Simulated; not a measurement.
Level of theory: DFT PBE, scalar-relativistic, plane waves, PAW. Settings: cutoff 420 eV, Γ-centred meshes spaced at most about 0.3 Å⁻¹ (2π included), Gaussian smearing. No spin polarisation in the final relaxations.

Temperature and zero-point effects are left out.

Two forms of BeH2 were relaxed alike.

1.

```
Be H
1.0
     6.35713    0.00000    0.00000
    -3.17856    5.50543    0.00000
     0.00000    0.00000    6.12094
Be H
6 12
Direct
  0.23176 0.46353 0.25000
  0.53647 0.76824 0.58333
  0.23176 0.76824 0.91667
  0.76824 0.53647 0.75000
  0.46353 0.23176 0.08333
  0.76824 0.23176 0.41667
  0.39352 0.60648 0.41667
  0.21296 0.60648 0.08333
  0.29734 0.29734 0.16667
  0.00000 0.29734 0.33333
  0.39352 0.78704 0.75000
  0.70266 0.70266 0.66667
  0.70266 0.00000 0.50000
  0.00000 0.70266 0.83333
  0.29734 0.00000 0.00000
  0.60648 0.39352 0.91667
  0.78704 0.39352 0.58333
  0.60648 0.21296 0.25000
```

2.

```
Be H
1.0
     3.39028   -3.31108    0.00000
     3.39028    3.31108    0.00000
    -0.10192    0.00000    8.51836
Be H
8 16
Direct
  0.08727 0.25377 0.84070
  0.83859 0.56772 0.15601
  0.25377 0.08727 0.34070
  0.56772 0.83859 0.65601
  0.76598 0.82822 0.40476
  0.33258 0.34083 0.59468
  0.82822 0.76598 0.90476
  0.34083 0.33258 0.09468
  0.08228 0.26194 0.67216
  0.87487 0.46477 0.87867
  0.04533 0.95738 0.87160
  0.34667 0.29854 0.92497
  0.82452 0.57558 0.32340
  0.75109 0.81206 0.06783
  0.64296 0.34312 0.12790
  0.14857 0.55727 0.13749
  0.95738 0.04533 0.37160
  0.46477 0.87487 0.37867
  0.29854 0.34667 0.42497
  0.26194 0.08228 0.17216
  0.81206 0.75109 0.56783
  0.55727 0.14857 0.63749
  0.34312 0.64296 0.62790
  0.57558 0.82452 0.82340
```

Problem. Which is lower in energy, and by how much?

Solution. They are level within the accuracy (2 meV/atom apart, with cell 1 the lower in these runs). Cell 1 has space group P6_122 (No. 178), 11.9 Å³/atom and a gap of 6.35 eV on its mesh; cell 2 has space group Cc (No. 9), 8.0 Å³/atom and a gap of 4.43 eV. Counting H atoms around Be (those within 1.25 times the shortest such distance or 1.15 times the sum of covalent radii), cell 1 and cell 2 both have Be 4. Both come from invented guesses. A third cell relaxed alike, in I-43m, lies 39 meV/atom below the lower of the two. The part of the Crystallography Open Database at hand lists BeH2 in space group No. 72, which no cell shown has.

Kohn–Sham gaps at this level usually fall short of measured ones. With hydrogen, zero-point motion can shift such differences by 10 meV/atom or more. Cells relaxed within their symmetry can be saddle points; a later kick test found a lower structure for BeH2 P6_122.

Time and hardware: 3 of the runs behind this (PBE cell relaxation; inputs of 18 to 24 atoms) took 17 s to 2.2 min of wall time each, on one thread of Arm Neoverse V1. Launch command: `dft run input.yaml --threads 1 --pin off --max-ram 2560MiB --backend cpu --events-out ev --progress --plain --runs-dir out`. The hosts were shared, and the program was a development build.
